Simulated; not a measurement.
SiSnClCl as a chair-type functionalised monolayer was relaxed with 5 functionals in a plane-wave code, cell and atoms free, the symmetry of the start kept (meshes: PBE 6×6×1, r2SCAN 6×6×1, PBEsol 6×6×1, LDA 6×6×1, HSE06 6×6×1). Values at 0 K without nuclear motion; spin polarisation is off, and the phase may be a hypothetical one.

The PBE result:
```cif
data_structure
_symmetry_space_group_name_H-M 'P 1'
_symmetry_Int_Tables_number 1
_cell_length_a 4.4086
_cell_length_b 4.4086
_cell_length_c 34.1003
_cell_angle_alpha 90.000
_cell_angle_beta 90.000
_cell_angle_gamma 120.000
_cell_volume 573.98
loop_
_atom_site_label
_atom_site_type_symbol
_atom_site_fract_x
_atom_site_fract_y
_atom_site_fract_z
_atom_site_occupancy
Si1 Si 0.33333 0.66667 0.30390 1
Sn1 Sn 0.66667 0.33333 0.28223 1
Cl1 Cl 0.33333 0.66667 0.36537 1
Cl2 Cl 0.66667 0.33333 0.21314 1
```
Periodic in the plane only; c spans the vacuum.

The sheet's in-plane cell has a = 4.409 Å, b = 4.409 Å (γ = 120.0°), and its outermost atoms lie 5.19 Å apart along the normal. Si has 1 Cl at 2.10 Å and 3 Sn at 2.65 Å; Sn has 1 Cl at 2.36 Å and 3 Si at 2.65 Å; Cl has 1 Si at 2.10 Å; Cl has 1 Sn at 2.36 Å.

**Question.** What lattice does LDA give?

**Answer.** a = 4.285 Å; the area differs by -5.5 % from PBE's. Si is surrounded by 1 Cl at 2.07 Å and 3 Sn at 2.58 Å; Sn is surrounded by 1 Cl at 2.32 Å and 3 Si at 2.58 Å; Cl is surrounded by 1 Si at 2.07 Å (further sites aren't listed).

**Question.** What lattice does r2SCAN give?

**Answer.** a = 4.346 Å; the area differs by -2.8 % from PBE's. Si has 1 Cl at 2.08 Å and 3 Sn at 2.62 Å; Sn has 1 Cl at 2.34 Å and 3 Si at 2.62 Å; Cl has 1 Si at 2.08 Å (further sites aren't listed).

**Question.** Held at the r2SCAN cell, what mean stress do LDA and PBE find, and does its sign point to their own minimum?

**Answer.** Yes. LDA -0.77 N/m, and its relaxed area is -2.8 % from r2SCAN's; PBE +0.81 N/m, and its relaxed area is +2.9 % from r2SCAN's. Compression counts positive, so a positive stress asks for a larger cell.

Wall times with 4 atoms in the input: LDA single point, 9 s; PBE band structure, 11 s; PBEsol relaxation, 13 s; PBE relaxation, 14 s; LDA relaxation, 15 s; r2SCAN relaxation, 36 s; HSE06 relaxation, 8.6 min. They ran on 4 threads of Arm Neoverse V2. Launch command: `dft run input.yaml --threads 4 --pin off --max-ram 5529MiB --backend cpu --events-out ev --progress --plain --runs-dir out`. The times give a sense of scale, and aren't a controlled comparison. The hosts were shared with other jobs. The program was a development build.
